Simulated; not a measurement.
What a trial cell of BW2 relaxes into

These are results of an electronic-structure code, DFT PBE, scalar-relativistic, plane waves, PAW, not measurements. Cutoff 420 eV, Γ-centred k mesh, Gaussian smearing, no spin polarisation in the final step.

The start is a random cell of BW2 with space group P222_1 (No. 17), drawn with lower limits on the distances.

```xyz
6
Lattice="3.7100 0.0000 0.0000 0.0000 6.0456 0.0000 0.0000 0.0000 4.0357" Properties=species:S:1:pos:R:3 pbc="T T T"
B     3.5535    3.0228    2.0179
B     0.1565    3.0228    0.0000
W     1.2367    2.0152    2.2063
W     1.2367    4.0304    1.8294
W     2.4733    4.0304    0.1885
W     2.4733    2.0152    3.8472
```

Steps on the 6×4×4 mesh (6 atoms). 10 of 11 steps are shown, and the free energy counts from the last. Trial steps that were taken back and renewals of the plane-wave basis can be among the rows.

```tsv
step	ΔF (meV/atom)	V (Å³/atom)	P (GPa)	largest force component (eV/Å)
1	4085.1	15.09	126.65	21.765
2	1491.4	16.42	31.31	9.382
3	703.5	15.07	15.50	5.823
4	231.3	14.00	11.14	2.576
5	38.7	13.81	0.16	0.521
6	7.3	13.64	0.18	0.243
7	3.2	13.54	3.03	0.259
8	4.2	13.94	-3.92	0.170
9	0.4	13.68	0.26	0.083
11	0.0	13.70	-0.06	0.008
```

A final relaxation ran on a 16×16×8 mesh. The relaxed crystal, Cmmm (No. 65):

```cif
data_structure
_symmetry_space_group_name_H-M 'Cmmm'
_symmetry_Int_Tables_number 65
_cell_length_a 3.2424
_cell_length_b 4.4591
_cell_length_c 5.6662
_cell_angle_alpha 90.000
_cell_angle_beta 90.000
_cell_angle_gamma 90.000
_cell_volume 81.92
loop_
_atom_site_label
_atom_site_type_symbol
_atom_site_symmetry_multiplicity
_atom_site_Wyckoff_symbol
_atom_site_fract_x
_atom_site_fract_y
_atom_site_fract_z
_atom_site_occupancy
B1 B 2 d 0.00000 0.00000 0.50000 1
W1 W 4 l 0.50000 0.00000 0.76629 1
```

For BW2, the volume per atom is 13.65 Å³. The density is 15.34 g/cm³ and the energy over the elements is 0.62 eV/atom. The gap on the 16×16×8 mesh is 0 eV (a metal).

The zero of energy is the elements' standard structures at the same level; no fitted shifts are applied.

The final run used a 16×16×8 mesh on its 3-atom cell and 0.10 eV smearing. For metals, differences of a few meV/atom aren't resolved. Spin–orbit coupling is left out.

Symmetry constrained the relaxation, so the result can be a saddle point.

Timing: 4 timed runs behind this took 0.82 s to 2.8 min of wall time each, on 1 to 8 threads (processor not recorded). The program was a development build.
